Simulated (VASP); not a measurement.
# GaP: elastic tensor

GaP, F-43m (no. 216), 2 atoms in the cell. PBE, elastic tensor by finite differences; PAW potentials Ga_d, P (PBE set).

Geometry: relaxed with this functional.

## Input

INCAR:
```
PREC     = Accurate       # precision mode
ENCUT    = 630            # plane-wave cutoff, eV
EDIFF    = 1E-7           # SCF threshold, eV
ISMEAR   = 0              # smearing method
SIGMA    = 0.02           # smearing width, eV
LREAL    = F              # projectors in reciprocal space
LASPH    = T              # aspherical terms in the spheres
ALGO     = Normal         # electronic algorithm
NELM     = 120            # most SCF steps
LWAVE    = F              # write WAVECAR
LCHARG   = F              # write CHGCAR
GGA      = PE             # functional
IBRION   = 6              # ionic algorithm
NFREE    = 2            
POTIM    = 0.015          # step
NSW      = 1              # ionic steps
ISIF     = 3              # what is computed and relaxed
KPAR     = 2             
```

KPOINTS:
```
Automatic mesh
0
Gamma
  10 10 10
  0 0 0
```

POSCAR:
```
GaP
1.0
    0.0000000000      2.7529149897      2.7529149897
    2.7529149897      0.0000000000      2.7529149897
    2.7529149897      2.7529149897      0.0000000000
Ga P
1 1
Direct
    0.0000000000      0.0000000000      0.0000000000
    0.7500000000      0.7500000000      0.7500000000
```

Commands:
```
cat potpaw_PBE.64/Ga_d/POTCAR potpaw_PBE.64/P/POTCAR > POTCAR
mpirun -np 2 vasp_std > vasp.out
```

## Result

- Bulk modulus (GPa): 75.9
- Shear modulus (GPa): 51.3
- Lowest eigenvalue of the elastic tensor (GPa): 64.5
- Young's modulus (GPa): 125.6
- Poisson's ratio: 0.224

Elastic tensor (GPa):

|  | xx | yy | zz | yz | xz | xy |
|---|---|---|---|---|---|---|
| xx | 124.5 | 51.6 | 51.6 | 0.0 | 0.0 | -0.0 |
| yy | 51.6 | 124.5 | 51.6 | 0.0 | -0.0 | 0.0 |
| zz | 51.6 | 51.6 | 124.5 | 0.0 | 0.0 | -0.0 |
| yz | 0.0 | 0.0 | 0.0 | 64.5 | 0.0 | 0.0 |
| xz | 0.0 | -0.0 | 0.0 | 0.0 | 64.5 | -0.0 |
| xy | -0.0 | 0.0 | -0.0 | 0.0 | -0.0 | 64.5 |

Limits: the cell was relaxed beforehand at a higher cutoff and on a dense mesh; whether these settings would do for relaxing it wasn't tried.

VASP 6.6.1 took 440 s on 2 cores (AMD EPYC 7R43 (Zen 3)), a shared host.
